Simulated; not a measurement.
**SiSn4 polymorphs, one row open**

Computed with an electronic-structure code, DFT PBE, scalar-relativistic, plane waves, PAW. Settings: cutoff 420 eV, Γ-centred meshes spaced at most about 0.3 Å⁻¹, and about 0.25 Å⁻¹ or finer for metals (2π included), Gaussian smearing. No spin polarisation.

Temperature and zero-point effects are left out. Rows are sorted by volume; energies count from the lowest form computed. Coordination counts Sn atoms around Si (those within 1.25 times the shortest such distance or 1.15 times the sum of covalent radii; the shortest distance is added where it is long for a bond). The table shows 7 of 9 forms computed.

| row | form | source | atoms | coordination | V (Å³/atom) | gap on mesh (eV) | ΔE (meV/atom) |
| --- | --- | --- | --- | --- | --- | --- | --- |
| 1 | P-3m1 | invented | 10 | Si 6 from 3.0 Å | 25.5 | 0 | 67 |
| 2 | R-3m | invented | 5 | Si 6 from 3.0 Å | 25.9 | 0 | 65 |
| 3 | I4/mmm | invented | 5 | Si 8 | 26.2 | 0 | 0 |
| 4 | P2/m | invented | 5 | Si 6 | 26.5 | 0 | 4 |
| 5 | Cmmm | invented | 5 | Si 6 | 27.1 | 0 | 31 |
| 6 | F-43m | invented | 5 | Si 12 from 3.6 Å | 32.7 | 0 | ? |
| 7 | R-3m | invented | 5 | Si 6 from 3.1 Å | 34.1 | 0 | 389 |

The cell of row 6:

```
Si Sn
1.0
     0.00000    4.34137    4.34137
     4.34137    0.00000    4.34137
     4.34137    4.34137    0.00000
Si Sn
1 4
Direct
  0.25000 0.25000 0.25000
  0.37487 0.87504 0.87504
  0.87504 0.37487 0.87504
  0.87504 0.87504 0.37487
  0.87504 0.87504 0.87504
```

Question: How far above the lowest form does the open row lie?

Answer: 0.42 eV/atom, which puts it above row 7, the highest in the table. Counting Sn atoms around Si, row 6 has Si 12 from 3.6 Å and the lowest form (row 3) has Si 8.

An observed structure of this formula, if there is one, may be missing.

Cells relaxed within their symmetry can be saddle points. Some candidate types were left out of the draw beforehand, so a known form may be missing.

The open row is costly because its silicon has almost nothing to bond to. The tin atoms form a network of corner-sharing tetrahedra, as in a cubic Laves phase, but silicon fills only half of the large cages and the rest stay empty. At 3.6 Å, the silicon-tin contacts are far beyond a covalent bond, so the small atom sits loosely in an oversized hole and its twelve neighbours don't amount to strong bonding.

The other rows fit this picture: every form with stretched silicon-tin contacts lies above the three without them. Density alone doesn't decide the order, since the two most compact forms are well above I4/mmm. Poor silicon-tin overlap probably accounts for much of the penalty, with the empty space adding to it in the two bulkiest forms.

I4/mmm and P2/m are too close to rank with confidence. Silicon and tin are barely miscible as solids and normally separate, so the lowest energy here doesn't imply a compound stable against the elements.
